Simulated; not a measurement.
Y, bcc: geometry optimisation

These are results of DFT, PBE, plane waves (420 eV) with PAW, scalar-relativistic, not measurements.

k-point mesh 11×11×11, Fermi-Dirac smearing 0.1 eV, no spin polarisation. Cell and atoms relax.

Starting structure:

```cif
data_structure
_symmetry_space_group_name_H-M 'P 1'
_symmetry_Int_Tables_number 1
_cell_length_a 3.5002
_cell_length_b 3.5002
_cell_length_c 3.5002
_cell_angle_alpha 109.471
_cell_angle_beta 109.471
_cell_angle_gamma 109.471
_cell_volume 33.01
loop_
_atom_site_label
_atom_site_type_symbol
_atom_site_fract_x
_atom_site_fract_y
_atom_site_fract_z
_atom_site_occupancy
Y1 Y 0.00000 0.00000 0.00000 1
```

Problem. What cell does the relaxation end in?

Solution. Im-3m with a = 4.046 Å; 33.10 Å³ per atom against 33.01 at the start (0.3 %).

Problem. How much energy does the relaxation gain?

Solution. 0.0 meV per atom.

Cost: the PBE relaxation behind this needed 3.6 s (wall time) on one thread (processor not recorded). The program was a development build.
